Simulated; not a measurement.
# Calculated with an electronic-structure code: Li2PdO2, relaxation

input.yaml:

```yaml
crystal:
  lattice:
    - [0.0, 2.753499, 0.0]
    - [4.169775, 0.0, 0.0]
    - [2.084888, 1.37675, -4.530078]
  atoms:
    - { symbol: Pd, position: [0.0, 0.0, 0.0] }
    - { symbol: O, position: [0.3627, 0.8627, 0.2746] }
    - { symbol: O, position: [0.6373, 0.1373, 0.7254] }
    - { symbol: Li, position: [0.35758, 0.35758, 0.28484] }
    - { symbol: Li, position: [0.64242, 0.64242, 0.71516] }
  symmetry: { tolerance: 0.0003 }
kpoints:
  mp_grid: { grid: [7, 7, 7], shift: [0, 0, 0] }
magnetization:
  spin_polarized: false
scf:
  occupations: { method: fermi_dirac }
  lower_state_search: "off"
hamiltonian:
  pseudopotentials: { kind: paw }
  xc: pbe
basis:
  ecutwfc: 420
  fft_grid_basis: typed
relax:
  max_steps: 80
  cell: { p_target: 5.0 }
output:
  forces: true
  stress: true
  eigenvalues: true
  bader: true
  populations: true
  elf: true
  write_potential: true
  volumetric_format: npy
  dos:
    e_range: [-12, 8]
    de: 0.05
    projected: { site_lists: { Li: [Li], O: [O], Pd: [Pd] } }
checkpoint:
  read: saved_state
```

The command:

```bash
dft run input.yaml --threads 2 --pin off --max-ram 2560MiB --backend cpu --events-out ev --progress --plain --runs-dir out
```

Origin of the cell: a known structure type with other elements, at an estimated volume, so it need not be a known compound.

The smearing width isn't typed, so it takes its default of 0.1 eV.

The saved state is a converged single point of the same cell.

Steps («new basis» is an SCF on plane waves selected anew at the same cell):

| step | ΔH (meV/atom) | max force component (eV/Å) | P (GPa) | volume (Å³) | SCF iterations | step was |
| --- | --- | --- | --- | --- | --- | --- |
| 1 | 0.0 | 5.309 | 29.55 | 52.01 | 6 | accepted |
| 2 | -304.9 | 2.045 | 10.41 | 52.76 | 6 | accepted |
| 3 | -425.5 | 0.542 | 7.73 | 50.35 | 6 | accepted |
| 4 | -452.9 | 0.093 | 5.42 | 50.30 | 7 | accepted |
| 5 | -453.3 | 0.036 | 4.65 | 50.66 | 6 | accepted |
| 6 | -453.4 | 0.007 | 5.01 | 50.46 | 5 | accepted |
| 7 | -453.4 | 0.003 | 5.02 | 50.48 | 5 | accepted |
| 8 | -455.8 | 0.001 | 5.31 | 50.48 | 7 | new basis |
| 9 | -456.0 | 0.003 | 5.03 | 50.53 | 5 | accepted |
| 10 | -456.0 | 0.001 | 4.99 | 50.55 | 5 | accepted |
| 11 | -456.0 | 0.001 | 5.00 | 50.55 | 6 | new basis |

Step 1, with forces in eV/Å:

```xyz
5
Lattice="0.000 2.753 0.000 4.170 0.000 0.000 2.085 1.377 -4.530" Properties=species:S:1:pos:R:3:forces:R:3 pbc="T T T" step=1
Pd    0.000    0.000    0.000    0.000    0.000    0.000
O     4.170    1.377   -1.244    0.000    0.000   -5.309
O     2.085    2.753   -3.286    0.000    0.000    5.309
Li    2.085    1.377   -1.290    0.000    0.000   -1.326
Li    4.170    2.753   -3.240    0.000    0.000    1.326
```

Step 2, with forces in eV/Å:

```xyz
5
Lattice="0.000 2.888 0.000 4.042 0.000 0.000 2.021 1.444 -4.520" Properties=species:S:1:pos:R:3:forces:R:3 pbc="T T T" step=2
Pd    0.000    0.000    0.000    0.000    0.000    0.000
O     4.042    1.444   -1.312    0.000    0.000   -2.045
O     2.021    2.888   -3.208    0.000    0.000    2.045
Li    2.021    1.444   -1.431    0.000    0.000   -0.934
Li    4.042    2.888   -3.088    0.000    0.000    0.934
```

Step 3, with forces in eV/Å:

```xyz
5
Lattice="0.000 2.926 0.000 3.839 0.000 0.000 1.920 1.463 -4.483" Properties=species:S:1:pos:R:3:forces:R:3 pbc="T T T" step=3
Pd    0.000    0.000    0.000    0.000    0.000    0.000
O     3.839    1.463   -1.370    0.000    0.000   -0.542
O     1.920    2.926   -3.113    0.000    0.000    0.542
Li    1.920    1.463   -1.588    0.000    0.000   -0.511
Li    3.839    2.926   -2.895    0.000    0.000    0.511
```

Step 4, with forces in eV/Å:

```xyz
5
Lattice="0.000 2.971 0.000 3.740 0.000 0.000 1.870 1.485 -4.527" Properties=species:S:1:pos:R:3:forces:R:3 pbc="T T T" step=4
Pd    0.000    0.000    0.000    0.000    0.000    0.000
O     3.740    1.485   -1.394    0.000    0.000    0.093
O     1.870    2.971   -3.133    0.000    0.000   -0.093
Li    1.870    1.485   -1.773    0.000    0.000   -0.026
Li    3.740    2.971   -2.754    0.000    0.000    0.026
```

Step 5, with forces in eV/Å:

```xyz
5
Lattice="0.000 2.987 0.000 3.720 0.000 0.000 1.860 1.493 -4.560" Properties=species:S:1:pos:R:3:forces:R:3 pbc="T T T" step=5
Pd    0.000    0.000    0.000    0.000    0.000    0.000
O     3.720    1.493   -1.386    0.000    0.000   -0.036
O     1.860    2.987   -3.174    0.000    0.000    0.036
Li    1.860    1.493   -1.799    0.000    0.000   -0.010
Li    3.720    2.987   -2.760    0.000    0.000    0.010
```

Step 8, with forces in eV/Å:

```xyz
5
Lattice="0.000 2.982 0.000 3.715 0.000 0.000 1.858 1.491 -4.556" Properties=species:S:1:pos:R:3:forces:R:3 pbc="T T T" step=8
Pd    0.000    0.000    0.000    0.000    0.000    0.000
O     3.715    1.491   -1.388    0.000    0.000   -0.001
O     1.858    2.982   -3.168    0.000    0.000    0.001
Li    1.858    1.491   -1.801    0.000    0.000   -0.001
Li    3.715    2.982   -2.755    0.000    0.000    0.001
```

Step 11, with forces in eV/Å:

```xyz
5
Lattice="0.000 2.997 0.000 3.705 0.000 0.000 1.853 1.498 -4.553" Properties=species:S:1:pos:R:3:forces:R:3 pbc="T T T" step=11
Pd    0.000    0.000    0.000    0.000    0.000    0.000
O     3.705    1.498   -1.384    0.000    0.000    0.000
O     1.853    2.997   -3.169    0.000    0.000    0.000
Li    1.853    1.498   -1.802    0.000    0.000   -0.001
Li    3.705    2.997   -2.751    0.000    0.000    0.001
```

```
Enthalpy lowered by     : 456.0 meV/atom
Volume change           : -2.82 %
Final pressure          : 5.00 GPa
Relaxation steps listed : 11
```

Caveats: the given cell is far from equilibrium, with atoms too close or a volume far off; the relaxation held the start's symmetry, so the end may be a saddle point.

It ran for 72 s of wall time on 2 CPU thread(s) of a shared host, from a saved density.
